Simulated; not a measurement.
# Forms of Si₃Sn₄: one energy to predict

The calculation used DFT PBE, scalar-relativistic, plane waves, PAW. All cells share a 420 eV cutoff and Γ-centred k meshes spaced at most about 0.3 Å⁻¹ (about 0.25 or finer for metals, 2π included). No spin polarisation.

Temperature and zero-point effects are left out. Rows are sorted by volume; energies count from the lowest form computed. Coordination counts Si atoms around Sn (those within 1.25 times the shortest such distance or 1.15 times the sum of covalent radii; the shortest distance is added where it is long for a bond; a slash parts the counts of unlike sites). The table shows 5 of 7 forms computed.

| row | form | source | atoms | coordination | V (Å³/atom) | gap on mesh (eV) | ΔE (meV/atom) |
| --- | --- | --- | --- | --- | --- | --- | --- |
| 1 | P6/mmm | invented | 7 | Sn 6 from 3.1 Å/6 from 3.4 Å | 22.6 | 0 | ? |
| 2 | P-3m1 | invented | 7 | Sn 3/6 | 24.3 | 0 | 55 |
| 3 | C2 | invented | 7 | Sn 3/5 | 25.7 | 0 | 0 |
| 4 | R-3m | invented | 7 | Sn 4 | 28.5 | 0 | 62 |
| 5 | P-43m | invented | 7 | Sn 3 | 29.5 | 0 | 57 |

The cell of row 1:

Space group P6/mmm (No. 191). a = 5.481 Å, b = 5.481 Å, c = 6.086 Å, α = 90.00°, β = 90.00°, γ = 120.00°
```
atom  site  symmetry       x       y       z
  Si    3f       mmm  0.0000  0.5000  0.0000
  Sn    2e       6mm  0.0000  0.0000  0.2489
  Sn    2d      -6m2  0.3333  0.6667  0.5000
```

Problem. Estimate the missing energy, and say where the row ranks.

Solution. 118 meV/atom, which puts it above row 4, the highest in the table. Counting Si atoms around Sn, row 1 has Sn 6 from 3.1 Å/6 from 3.4 Å and the lowest form (row 3) has Sn 3/5.

An observed structure of this formula, if there is one, may be missing.

Cells relaxed within their symmetry can be saddle points. Some types were kept out of the candidates beforehand, so the set may lack a known form.
